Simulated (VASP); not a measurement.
# Which magnetic order does GaCo take?

Wanted: the lowest of several collinear orders of GaCo. The start is a cell from a database of measured crystal structures.

Program: VASP 6.6.1. Level of theory: PBE, spin-polarised, from parallel moments; plane waves and PAW (Ga, Co), in the first sound run; inputs show where later runs differ. Results are calculated unless marked as measured.

**1. Starting point**

The structure is cubic, space group Pm-3m (No. 221). The conventional cell has a = 2.878 Å, b = 2.878 Å, c = 2.878 Å, α = 90.00°, β = 90.00°, γ = 90.00°. Nearest to Ga lie 8 Co at 2.49 Å. Nearest to Co lie 8 Ga at 2.49 Å. Farther neighbours are not listed.

**2. Magnetic order, start order fm, signs ++++++++**

Each run starts from other signs of the moments at the same geometry and cutoff; gentle mixing helps it keep them. Any wave vector in a name is a fraction of the reciprocal vectors of the first cell as typed.

Input file INCAR:

```
SYSTEM = GaCo
PREC = Accurate
ENCUT = 350
EDIFF = 1E-06
NELM = 150
ISMEAR = 0
SIGMA = 0.1
LREAL = .FALSE.
ALGO = Normal
GGA = PE
NBANDS = 76
ISPIN = 2
MAGMOM = 0 0 0 0 0 0 0 0 2 2 2 2 2 2 2 2
LASPH = .TRUE.
LMAXMIX = 4
LORBIT = 11
LWAVE = .FALSE.
LCHARG = .TRUE.
KPAR = 2
AMIX = 0.2
BMIX = 1E-04
AMIX_MAG = 0.8
BMIX_MAG = 1E-04
```

Input file POSCAR:

```
GaCo
1.0
    5.7560000000      0.0000000000      0.0000000000
    0.0000000000      5.7560000000      0.0000000000
    0.0000000000      0.0000000000      5.7560000000
Ga Co
8 8
Direct
    0.2500000000      0.2500000000      0.2500000000
    0.2500000000      0.2500000000      0.7500000000
    0.2500000000      0.7500000000      0.2500000000
    0.2500000000      0.7500000000      0.7500000000
    0.7500000000      0.2500000000      0.2500000000
    0.7500000000      0.2500000000      0.7500000000
    0.7500000000      0.7500000000      0.2500000000
    0.7500000000      0.7500000000      0.7500000000
    0.0000000000      0.0000000000      0.0000000000
    0.0000000000      0.0000000000      0.5000000000
    0.0000000000      0.5000000000      0.0000000000
    0.0000000000      0.5000000000      0.5000000000
    0.5000000000      0.0000000000      0.0000000000
    0.5000000000      0.0000000000      0.5000000000
    0.5000000000      0.5000000000      0.0000000000
    0.5000000000      0.5000000000      0.5000000000
```

Input file KPOINTS:

```
Automatic mesh
0
Gamma
3 3 3
0 0 0
```

PAW data sets: Ga and Co (PBE family, release 64).

The run is started by

```sh
> mpirun -np 2 vasp_std
```

The log of the run:

```text
[banner, memory and clock lines left out]
running    2 mpi-ranks, on    1 nodes
 distrk:  each k-point on    1 cores,    2 groups
 distr:  one band on    1 cores,    1 groups

 POSCAR found type information on POSCAR GaCo
 POSCAR found :  2 types and      16 ions
 LDA part: xc-table for (Slater+PW92), standard interpolation
 POSCAR, INCAR and KPOINTS ok, starting setup
 FFT: planning ... GRIDC
 FFT: planning ... GRID_SOFT
 FFT: planning ... GRID
 WAVECAR not read
 entering main loop
       N       E                     dE             d eps       ncg     rms          rms(c)
DAV:   1     0.598070014263E+03    0.59807E+03   -0.29132E+04  1216   0.103E+03
DAV:   2    -0.367665322494E+02   -0.63484E+03   -0.59484E+03  1216   0.279E+02
DAV:   3    -0.886604602714E+02   -0.51894E+02   -0.46655E+02  1356   0.959E+01
DAV:   4    -0.902051330923E+02   -0.15447E+01   -0.15265E+01  1392   0.175E+01
DAV:   5    -0.902479078979E+02   -0.42775E-01   -0.42755E-01  1744   0.214E+00    0.307E+01
DAV:   6    -0.853784284060E+02    0.48695E+01   -0.33620E+01  1544   0.503E+01    0.173E+01
DAV:   7    -0.846474162199E+02    0.73101E+00   -0.36976E+00  1460   0.176E+01    0.120E+01
DAV:   8    -0.843847787602E+02    0.26264E+00   -0.88029E-01  1616   0.580E+00    0.494E+00
DAV:   9    -0.844518418379E+02   -0.67063E-01   -0.10131E-01  1500   0.241E+00    0.284E+00
DAV:  10    -0.844119209300E+02    0.39921E-01   -0.41762E-02  1396   0.120E+00    0.711E-01
DAV:  11    -0.844113560154E+02    0.56491E-03   -0.35089E-03  1448   0.340E-01    0.433E-01
DAV:  12    -0.844109930505E+02    0.36296E-03   -0.82276E-04  1568   0.203E-01    0.221E-01
DAV:  13    -0.844109829351E+02    0.10115E-04   -0.20803E-04  1348   0.768E-02    0.706E-02
DAV:  14    -0.844110352599E+02   -0.52325E-04   -0.49164E-05  1564   0.459E-02    0.199E-02
DAV:  15    -0.844110345375E+02    0.72233E-06   -0.66707E-06  1436   0.126E-02
   1 F= -.84411035E+02 E0= -.84381415E+02  d E =-.592386E-01  mag=     1.1200
```

Elapsed: 86 s, on 2 MPI ranks of Intel Xeon Platinum 8488C (Sapphire Rapids), shared host; peak memory 0.5 GiB.

Lines that name or quote the potential files are left out of all logs, and their timing lines are given in words.

Parts of OUTCAR (step 2):

```text
ion  position               nearest neighbor table
   1  0.250  0.250  0.250-   9 2.49  10 2.49  11 2.49  12 2.49  13 2.49  14 2.49  15 2.49  16 2.49
                             5 2.88   2 2.88   3 2.88   2 2.88   3 2.88   5 2.88
   2  0.250  0.250  0.750-   9 2.49  10 2.49  11 2.49  12 2.49  13 2.49  14 2.49  15 2.49  16 2.49
                             6 2.88   1 2.88   4 2.88   1 2.88   4 2.88   6 2.88
   3  0.250  0.750  0.250-   9 2.49  10 2.49  11 2.49  12 2.49  13 2.49  14 2.49  15 2.49  16 2.49
                             7 2.88   1 2.88   4 2.88   4 2.88   1 2.88   7 2.88
   4  0.250  0.750  0.750-   9 2.49  10 2.49  11 2.49  12 2.49  13 2.49  14 2.49  15 2.49  16 2.49
                             8 2.88   2 2.88   3 2.88   3 2.88   2 2.88   8 2.88
   5  0.750  0.250  0.250-   9 2.49  10 2.49  11 2.49  12 2.49  13 2.49  14 2.49  15 2.49  16 2.49
                             7 2.88   1 2.88   6 2.88   6 2.88   7 2.88   1 2.88
   6  0.750  0.250  0.750-   9 2.49  10 2.49  11 2.49  12 2.49  13 2.49  14 2.49  15 2.49  16 2.49
                             8 2.88   2 2.88   5 2.88   5 2.88   8 2.88   2 2.88
   7  0.750  0.750  0.250-   9 2.49  10 2.49  11 2.49  12 2.49  13 2.49  14 2.49  15 2.49  16 2.49
                             8 2.88   3 2.88   5 2.88   8 2.88   5 2.88   3 2.88
   8  0.750  0.750  0.750-   9 2.49  10 2.49  11 2.49  12 2.49  13 2.49  14 2.49  15 2.49  16 2.49
                             7 2.88   4 2.88   6 2.88   7 2.88   6 2.88   4 2.88
   9  0.000  0.000  0.000-   1 2.49   2 2.49   3 2.49   4 2.49   5 2.49   6 2.49   7 2.49   8 2.49
                            10 2.88  11 2.88  13 2.88  10 2.88  11 2.88  13 2.88
  10  0.000  0.000  0.500-   1 2.49   2 2.49   3 2.49   4 2.49   5 2.49   6 2.49   7 2.49   8 2.49
                             9 2.88  12 2.88  14 2.88   9 2.88  12 2.88  14 2.88
  11  0.000  0.500  0.000-   1 2.49   2 2.49   3 2.49   4 2.49   5 2.49   6 2.49   7 2.49   8 2.49
                             9 2.88  12 2.88  15 2.88  12 2.88   9 2.88  15 2.88
  12  0.000  0.500  0.500-   1 2.49   2 2.49   3 2.49   4 2.49   5 2.49   6 2.49   7 2.49   8 2.49
                            10 2.88  11 2.88  16 2.88  11 2.88  10 2.88  16 2.88
  13  0.500  0.000  0.000-   1 2.49   2 2.49   3 2.49   4 2.49   5 2.49   6 2.49   7 2.49   8 2.49
                             9 2.88  14 2.88  15 2.88  14 2.88  15 2.88   9 2.88
  14  0.500  0.000  0.500-   1 2.49   2 2.49   3 2.49   4 2.49   5 2.49   6 2.49   7 2.49   8 2.49
                            10 2.88  13 2.88  16 2.88  13 2.88  16 2.88  10 2.88
  15  0.500  0.500  0.000-   1 2.49   2 2.49   3 2.49   4 2.49   5 2.49   6 2.49   7 2.49   8 2.49
                            11 2.88  13 2.88  16 2.88  16 2.88  13 2.88  11 2.88
  16  0.500  0.500  0.500-   1 2.49   2 2.49   3 2.49   4 2.49   5 2.49   6 2.49   7 2.49   8 2.49
                            12 2.88  14 2.88  15 2.88  15 2.88  14 2.88  12 2.88

  LATTYP: Found a simple cubic cell.
 ALAT       =     5.7560000000

 Subroutine GETGRP returns: Found 48 space group operations
 (whereof 48 operations were pure point group operations)

The static configuration has the point symmetry O_h .

 Found      4 irreducible k-points:

   k-points           NKPTS =      4   k-points in BZ     NKDIM =      4   number of bands    NBANDS=     76

   dimension x,y,z NGX =    36 NGY =   36 NGZ =   36
   dimension x,y,z NGXF=    72 NGYF=   72 NGZF=   72

   ENCUT  =  350.0 eV  25.72 Ry    5.07 a.u.   8.78  8.78  8.78*2*pi/ulx,y,z

   NELECT =      96.0000    total number of electrons

 k-points in reciprocal lattice and weights: Automatic mesh
   0.00000000  0.00000000  0.00000000       0.037
   0.33333333  0.00000000  0.00000000       0.222
   0.33333333  0.33333333  0.00000000       0.444
   0.33333333  0.33333333  0.33333333       0.296

 average (electrostatic) potential at core
       1  -9.8017       2  -9.8017       3  -9.8017       4  -9.8017       5  -9.8017
       6  -9.8017       7  -9.8017       8  -9.8017       9 -80.7587      10 -80.7587
      11 -80.7587      12 -80.7587      13 -80.7587      14 -80.7587      15 -80.7587
      16 -80.7587

 E-fermi :   7.5357

 spin component 1
 k-point     1 :       0.0000    0.0000    0.0000
  band No.  band energies     occupation
    ...
     46       7.1899      1.00000
     47       7.1899      1.00000
     48       7.1899      1.00000
     49       7.2253      0.99999
     50       7.2253      0.99999
     51       7.5542      0.39705
     52       7.5542      0.39703
     53       7.5542      0.39703
     54       8.3930      0.00000
     55       9.8513      0.00000
    ...

 k-point     2 :       0.3333    0.0000    0.0000
  band No.  band energies     occupation
    ...
     46       7.1796      1.00000
     47       7.1987      1.00000
     48       7.2165      1.00000
     49       7.4073      0.96527
     50       7.4073      0.96527
     51       7.5366      0.49476
     52       7.5366      0.49474
     53       7.8242      0.00002
     54       9.0829      0.00000
     55       9.1402      0.00000
    ...

 k-point     3 :       0.3333    0.3333    0.0000
  band No.  band energies     occupation
    ...
     43       6.6490      1.00000
     44       6.6490      1.00000
     45       6.6625      1.00000
     46       6.8841      1.00000
     47       6.8841      1.00000
     48       7.5891      0.22501
     49       7.6085      0.15167
     50       7.6085      0.15167
     51       7.9676      0.00000
     52       8.0396      0.00000
    ...

 k-point     4 :       0.3333    0.3333    0.3333
  band No.  band energies     occupation
    ...
     45       6.4301      1.00000
     46       6.4301      1.00000
     47       6.4301      1.00000
     48       6.5879      1.00000
     49       8.4168      0.00000
     50       8.4168      0.00000
     51       8.4168      0.00000
     52       8.6690      0.00000
     53       8.6690      0.00000
     54       8.6690      0.00000
    ...

 spin component 2
 k-point     1 :       0.0000    0.0000    0.0000
  band No.  band energies     occupation
    ...
     46       7.4832      0.77103
     47       7.4832      0.77100
     48       7.4832      0.77100
     49       7.5197      0.58941
     50       7.5197      0.58936
     51       7.8237      0.00002
     52       7.8237      0.00002
     53       7.8237      0.00002
     54       8.3787      0.00000
     55       9.9196      0.00000
    ...

 k-point     2 :       0.3333    0.0000    0.0000
  band No.  band energies     occupation
    ...
     44       6.8911      1.00000
     45       7.2348      0.99999
     46       7.2348      0.99999
     47       7.4923      0.73013
     48       7.5107      0.63809
     49       7.6802      0.02052
     50       7.6802      0.02052
     51       7.8060      0.00007
     52       7.8060      0.00007
     53       8.0411      0.00000
    ...

  Total        0.0615616      0.0615616      0.0615616      0.0000000      0.0000000      0.0000000
  in kB        0.5171998      0.5171998      0.5171998      0.0000000      0.0000000      0.0000000
  external PRESSURE =       0.5171998 kB  Pullay stress =       0.0000000 kB

  energy-cutoff  :      350.00
  volume of cell :      190.71
      direct lattice vectors                 reciprocal lattice vectors
     5.756000000  0.000000000  0.000000000     0.173731758  0.000000000  0.000000000
     0.000000000  5.756000000  0.000000000     0.000000000  0.173731758  0.000000000
     0.000000000  0.000000000  5.756000000     0.000000000  0.000000000  0.173731758

 POSITION                                       TOTAL-FORCE (eV/Angst)
 -----------------------------------------------------------------------------------
      1.43900      1.43900      1.43900         0.000000     -0.000000     -0.000000
      1.43900      1.43900      4.31700         0.000000      0.000000     -0.000000
      1.43900      4.31700      1.43900        -0.000000     -0.000000     -0.000000
      1.43900      4.31700      4.31700        -0.000000      0.000000     -0.000000
      4.31700      1.43900      1.43900         0.000000     -0.000000     -0.000000
      4.31700      1.43900      4.31700        -0.000000     -0.000000      0.000000
      4.31700      4.31700      1.43900         0.000000     -0.000000     -0.000000
      4.31700      4.31700      4.31700         0.000000      0.000000     -0.000000
      0.00000      0.00000      0.00000        -0.000000     -0.000000      0.000000
      0.00000      0.00000      2.87800        -0.000000      0.000000      0.000000
      0.00000      2.87800      0.00000        -0.000000     -0.000000      0.000000
      0.00000      2.87800      2.87800        -0.000000     -0.000000     -0.000000
      2.87800      0.00000      0.00000         0.000000      0.000000     -0.000000
      2.87800      0.00000      2.87800         0.000000     -0.000000     -0.000000
      2.87800      2.87800      0.00000         0.000000      0.000000     -0.000000
      2.87800      2.87800      2.87800        -0.000000     -0.000000      0.000000
 -----------------------------------------------------------------------------------
    total drift:                                0.000000      0.000000      0.000000

  FREE ENERGIE OF THE ION-ELECTRON SYSTEM (eV)
  ---------------------------------------------------
  free  energy   TOTEN  =       -84.4110345375 eV

  energy  without entropy=      -84.3517959694  energy(sigma->0) =      -84.38141525

 total charge
# of ion       s       p       d       tot
------------------------------------------
    1        1.070   1.359   0.230   2.659
    2        1.070   1.359   0.230   2.659
    3        1.070   1.359   0.230   2.659
    4        1.070   1.359   0.230   2.659
    5        1.070   1.359   0.230   2.659
    6        1.070   1.359   0.230   2.659
    7        1.070   1.359   0.230   2.659
    8        1.070   1.359   0.230   2.659
    9        0.386   0.448   7.502   8.335
   10        0.386   0.448   7.502   8.335
   11        0.386   0.448   7.502   8.335
   12        0.386   0.448   7.502   8.335
   13        0.386   0.448   7.502   8.335
   14        0.386   0.448   7.502   8.335
   15        0.386   0.448   7.502   8.335
   16        0.386   0.448   7.502   8.335
--------------------------------------------------
tot         11.650  14.455  61.851  87.956

 magnetization (x)
# of ion       s       p       d       tot
------------------------------------------
    1       -0.002  -0.008  -0.005  -0.015
    2       -0.002  -0.008  -0.005  -0.015
    3       -0.002  -0.008  -0.005  -0.015
    4       -0.002  -0.008  -0.005  -0.015
    5       -0.002  -0.008  -0.005  -0.015
    6       -0.002  -0.008  -0.005  -0.015
    7       -0.002  -0.008  -0.005  -0.015
    8       -0.002  -0.008  -0.005  -0.015
    9        0.001  -0.004   0.163   0.160
   10        0.001  -0.004   0.163   0.160
   11        0.001  -0.004   0.163   0.160
   12        0.001  -0.004   0.163   0.160
   13        0.001  -0.004   0.163   0.160
   14        0.001  -0.004   0.163   0.160
   15        0.001  -0.004   0.163   0.160
   16        0.001  -0.004   0.163   0.160
--------------------------------------------------
tot         -0.013  -0.095   1.267   1.159

[... 2 further parts left out ...]
```

The magnetic state follows from one typed start and may not be the lowest. The k-mesh is coarse for a metal. The data set Ga keeps the semicore shell frozen, which is cheaper and a little less accurate.

This step gave:

* electronic cycles: 15
* electrons: 96
* free energy (TOTEN): -84.4110 eV
* energy at zero smearing: -84.3814 eV
* Fermi energy: 7.536 eV
* moment of the cell, from the last line of the log: 1.12 μB
* labelled metallic, from the levels on this mesh: yes

Spin moment in the PAW sphere by atom:

```csv
atom,spin moment in the PAW sphere (μB)
Ga1,-0.015
Ga2,-0.015
Ga3,-0.015
Ga4,-0.015
Ga5,-0.015
Ga6,-0.015
Ga7,-0.015
Ga8,-0.015
Co9,0.160
Co10,0.160
Co11,0.160
Co12,0.160
Co13,0.160
Co14,0.160
Co15,0.160
Co16,0.160
```

Spin density in the ac plane at fractional y = 0.000, with atoms of Co within 0.2 Å of it.

Ten even steps from '0' (0.00 e/Å³) to '9' (0.22 e/Å³), each cell a mean:
```
8410002674100025
3100000231000002
0000000000000000
0000000000000000
0000000000000000
1000000110000001
6200001462000014
9610003896100037
8410002684100026
3100000231000002
0000000000000000
0000000000000000
0000000000000000
1000000110000001
6200001462000014
9610003896100038
```
Columns run along a (5.8 Å), rows up along c (5.8 Å). Atoms in or near the plane, at fractional coordinates: Co at (0.00, 0.00), Co at (0.00, 0.50), Co at (0.50, 0.00), Co at (0.50, 0.50).

Valence density in the ac plane at fractional y = 0.000, with atoms of Co within 0.2 Å of it. It is the smooth field of the valence electrons, not physical close to the nuclei.

Ten even steps from '0' (0.2 e/Å³) to '9' (8.5 e/Å³), each cell a mean:
```
7300001573000015
2100000121000001
0000000000000000
0000000000000000
0000000000000000
0000000000000000
5200001452000013
9400002795000027
7300001574000015
2100000121000001
0000000000000000
0000000000000000
0000000000000000
0000000000000000
4200001342000013
9400002795000027
```
Columns run along a (5.8 Å), rows up along c (5.8 Å). Atoms in or near the plane, at fractional coordinates: Co at (0.00, 0.00), Co at (0.00, 0.50), Co at (0.50, 0.00), Co at (0.50, 0.50).

The largest moment at the end is 0.16 μB, and the moments of the cell sum to 1.12 μB.

[end of part 1 of 3]

[Lines on the potential files, build, host, timing and source positions are cut from VASP's logs without a mark.]

[Logs are printed without paths, hosts, clocks, repeated set-up lines and the standing remarks that a program may print on its own settings, such as how far it seeks lower states.]

[Hosts, paths, dates, database ids (printed as entryN), source tags and the programs' standing remarks are cut or masked in the printed files.]

[In band tables of VASP the shares of atoms and orbitals are scaled to a sum of 1 inside the atoms' spheres.]

[Runs that stopped without an error message from VASP are left out.]
